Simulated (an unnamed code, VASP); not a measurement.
# Cross-check of BH2N (BN wire along [110], 8 atoms a period, H-terminated) between VASP and the unnamed code, part 2 of 2

Aim: how closely do two programs agree when they are given the same cell, functional and k mesh? The cell is taken from a series of runs on this material, whose earlier steps may have relaxed, scaled, displaced or heated it; both programs get it as it stands.

VASP 6.6.1 and the unnamed code.

So far: The structure; VASP: single point, PBE; the unnamed code: single point, PBE; Comparison.

### 5. The unnamed code: single point, r2SCAN

Level of this step: the unnamed code beside VASP: Kohn-Sham DFT, plane waves, r2SCAN (unnamed code).

With cell and atoms fixed, the geometry can't cause a difference; cores, projectors, grids and the points listed under the comparison can.

The cell is taken from a series of runs on this material, whose earlier steps may have relaxed, scaled, displaced or heated it; both programs get it as it stands.

input.yaml reads:

```yaml
crystal:
  lattice:
    - [12.648, 0.0, 0.0]
    - [0.0, 11.326, 0.0]
    - [0.0, 0.0, 2.6262097145]
  atoms:
    - { symbol: H, position: [0.416883305, 0.29561954, 0.0] }
    - { symbol: B, position: [0.463120168, 0.388568147, 0.0] }
    - { symbol: H, position: [0.268714411, 0.589773296, 0.5] }
    - { symbol: H, position: [0.268714411, 0.410261086, 0.5] }
    - { symbol: B, position: [0.321177706, 0.500017191, 0.5] }
    - { symbol: "N", position: [0.540546835, 0.608783401, 0.5] }
    - { symbol: "N", position: [0.540546835, 0.391250981, 0.5] }
    - { symbol: H, position: [0.581191251, 0.687160075, 0.5] }
    - { symbol: H, position: [0.581191251, 0.312874306, 0.5] }
    - { symbol: B, position: [0.610211882, 0.500017191, 0.5] }
    - { symbol: "N", position: [0.396470446, 0.500017191, 0.0] }
    - { symbol: H, position: [0.416883305, 0.704414842, 0.0] }
    - { symbol: B, position: [0.463120168, 0.611466235, 0.0] }
    - { symbol: "N", position: [0.685571575, 0.500017191, 0.0] }
    - { symbol: H, position: [0.734723506, 0.572255718, 0.0] }
    - { symbol: H, position: [0.734723506, 0.427778664, 0.0] }
kpoints:
  mp_grid: { grid: [1, 1, 23] }
  band_path: { path: ["Γ", Z], npoints: 90 }
scf:
  occupations: { method: fermi_dirac, width: 0.05 }
hamiltonian:
  xc: r2scan
  pseudopotentials: { kind: paw, paw: { folder: soft_1 } }
```

Run with:

```sh
> dft run input.yaml --threads 4 --pin off --max-ram 16384MiB --backend cpu --events-out ev --progress --plain --runs-dir out
```

Numbers of over 12 decimals in the logs are rounded to 6 here.

What it wrote:

```text
[...]
Crystal: 16 atoms, lattice volume = 376.208 Å³
Basis set: ecut = 500 eV, 9519 PW (Γ), exchange–correlation on 384×360×80 points (64 copies of the dense FFT grid, shifted against one another)
Bands: 36, of which v1, the nominal top of the filled ones, is band 20 counted from 1 (19 counted from 0)
Symmetry: 4 space group operations
[...]
k-points: 12 of 23
[...]
--- Band table (eV; the first three rows and the last of 12) ---
  k-point 0: bands = [... 16 lower, -4.4216, -3.2023, -2.9375, -2.5184, -0.2042, 0.7189, 1.3028, 2.5542, ... 12 higher]
  k-point 1: bands = [... 16 lower, -4.4024, -3.2124, -3.0422, -2.5114, -0.1740, 0.7518, 1.3464, 2.5940, ... 12 higher]
  k-point 2: bands = [... 16 lower, -4.3617, -3.4345, -3.1376, -2.4925, -0.0876, 0.8503, 1.4712, 2.7121, ... 12 higher]
  k-point 11: bands = [... 16 lower, -4.6641, -3.9410, -3.7773, -2.4385, 3.2183, 3.5926, 4.0703, 4.3534, ... 12 higher]
[key lines of the parts left out:]
SCF converged after 9 iterations
Free energy (F): -2301.215314 eV
Fermi energy:    -1.261711 eV
```

Elapsed: 29 s, on 4 threads of Intel Xeon Platinum 8488C (Sapphire Rapids), shared host; peak memory 1.7 GiB.

### 6. VASP: single point, r2SCAN

The same cell, functional, mesh and smearing now go to VASP, with its own data sets.

INCAR reads:

```
SYSTEM = BH2N
PREC = Accurate
ENCUT = 580
EDIFF = 1E-06
NELM = 120
ISMEAR = -1
SIGMA = 0.05
LREAL = .FALSE.
ALGO = Normal
METAGGA = R2SCAN
LASPH = .TRUE.
NBANDS = 36
LORBIT = 11
LWAVE = .FALSE.
LCHARG = .FALSE.
ISIF = 2
GGA_COMPAT = .FALSE.
EFERMI = MIDGAP
LMIXTAU = .TRUE.
KPAR = 4
```

POSCAR reads:

```
BH2N
1.0
   12.6480000000      0.0000000000      0.0000000000
    0.0000000000     11.3260000000      0.0000000000
    0.0000000000      0.0000000000      2.6262097145
H B N
8 4 4
Direct
    0.4168833050      0.2956195400      0.0000000000
    0.2687144110      0.5897732960      0.5000000000
    0.2687144110      0.4102610860      0.5000000000
    0.5811912510      0.6871600755      0.5000000000
    0.5811912510      0.3128743065      0.5000000000
    0.4168833050      0.7044148420      0.0000000000
    0.7347235060      0.5722557180      0.0000000000
    0.7347235060      0.4277786640      0.0000000000
    0.4631201680      0.3885681470      0.0000000000
    0.3211777060      0.5000171910      0.5000000000
    0.6102118820      0.5000171910      0.5000000000
    0.4631201680      0.6114662350      0.0000000000
    0.5405468350      0.6087834010      0.5000000000
    0.5405468350      0.3912509810      0.5000000000
    0.3964704460      0.5000171910      0.0000000000
    0.6855715750      0.5000171910      0.0000000000
```

KPOINTS reads:

```
Automatic mesh
0
Gamma
1 1 23
0 0 0
```

Potentials, in the order of the species: H, B and N (PBE family, release 64).

Run with:

```sh
> mpirun -np 4 vasp_std
```

What it wrote:

```text
[banner, memory and clock lines left out]
running    4 mpi-ranks, on    1 nodes
[...]
|                                                                             |
|               ----> ADVICE to this user running VASP <----                  |
|                                                                             |
|     You enforced a specific xc type in the INCAR file but a different       |
|     [... a line on the potential file left out ...]
|     I HOPE YOU KNOW WHAT YOU ARE DOING!                                     |
|                                                                             |

 LDA part: xc-table for (None), standard interpolation
 POSCAR, INCAR and KPOINTS ok, starting setup
[...]
entering main loop
       N       E                     dE             d eps       ncg     rms          rms(c)
DAV:   1     0.292614640737E+03    0.29261E+03   -0.15957E+04   864   0.930E+02
DAV:   2    -0.734821023140E+02   -0.36610E+03   -0.34056E+03  1280   0.215E+02
DAV:   3    -0.120471756985E+03   -0.46990E+02   -0.46681E+02  1112   0.876E+01
DAV:   4    -0.122009678959E+03   -0.15379E+01   -0.15345E+01  1264   0.191E+01
[...]
DAV:  31    -0.101937748385E+03    0.29030E-05   -0.73722E-06   876   0.181E-02    0.442E-04
DAV:  32    -0.101937754308E+03   -0.59227E-05   -0.62517E-06   808   0.165E-02    0.362E-04
DAV:  33    -0.101937755266E+03   -0.95855E-06   -0.11092E-06   736   0.836E-03
   1 F= -.10193776E+03 E0= -.10193776E+03  d E =-.257480E-09
```

From OUTCAR (step 6):

```text
  Total       -2.2152392     -1.7434234     -1.0596238      0.0000000      0.0000000      0.0000000
  in kB       -9.4341634     -7.4248149     -4.5126792      0.0000000      0.0000000      0.0000000
  external PRESSURE =      -7.1238858 kB  Pullay stress =       0.0000000 kB

 POSITION                                       TOTAL-FORCE (eV/Angst)
 -----------------------------------------------------------------------------------
      5.27274      3.34819      0.00000         0.081399      0.118427      0.000000
      3.39870      6.67977      1.31310         0.090963     -0.096424      0.000000
      3.39870      4.64662      1.31310         0.090963      0.096424      0.000000
      7.35091      7.78278      1.31310        -0.101971     -0.213099      0.000000
      7.35091      3.54361      1.31310        -0.101971      0.213099      0.000000
      5.27274      7.97820      0.00000         0.081399     -0.118427      0.000000
      9.29278      6.48137      0.00000        -0.153812     -0.201524      0.000000
      9.29278      4.84502      0.00000        -0.153812      0.201524      0.000000
      5.85754      4.40092      0.00000        -0.158175     -0.022162      0.000000
      4.06226      5.66319      1.31310        -0.128951      0.000000      0.000000
      7.71796      5.66319      1.31310        -0.131776      0.000000      0.000000
      5.85754      6.92547      0.00000        -0.158175      0.022162      0.000000
      6.83684      6.89508      1.31310         0.191024      0.058030      0.000000
      6.83684      4.43131      1.31310         0.191024     -0.058030      0.000000
      5.01456      5.66319      0.00000         0.185914      0.000000      0.000000
      8.67111      5.66319      0.00000         0.175957      0.000000      0.000000
 -----------------------------------------------------------------------------------
    total drift:                               -0.000508      0.000000     -0.000000

  FREE ENERGIE OF THE ION-ELECTRON SYSTEM (eV)
  ---------------------------------------------------
  free  energy   TOTEN  =      -101.9377552661 eV

  energy  without entropy=     -101.9377552658  energy(sigma->0) =     -101.93775527

[... 3 further parts left out ...]
[key lines of the parts left out:]
E-fermi :  -1.7881
```

### 7. Side by side

What differs besides the data sets and the points named for the pairs above, as far as they apply: VASP keeps PBE cores, the unnamed code makes them for the functional; the cutoff is 500 eV in the unnamed code and 580 eV in VASP. Total energies have different zeros and are not compared.

Both answers:

```
              quantity  unnamed  VASP  difference
gap on the k mesh (eV)   2.203  2.222      -0.020
```

A gap on the mesh is an upper bound, since the band edges may lie between its points.

### 8. Outcome

- difference in gap on the k mesh (single point, PBE): 0.0050 eV
- difference in gap on the k mesh (single point, r2SCAN): -0.020 eV

The difference in gap on the k mesh is -0.020 eV (single point, r2SCAN), within the 0.08 eV picked in this series as the mark of a large difference. How closely two codes agree says nothing of how well the functional describes the real material.

[Lines on the potential files, build, host, timing and source positions are cut from VASP's logs without a mark.]

[Logs are printed without paths, hosts, clocks, repeated set-up lines and the standing remarks that a program may print on its own settings, such as how far it seeks lower states.]

[Hosts, paths, dates, database ids (printed as entryN), source tags and the programs' standing remarks are cut or masked in the printed files.]

[VASP runs that did not converge can be left out without a line of their own.]
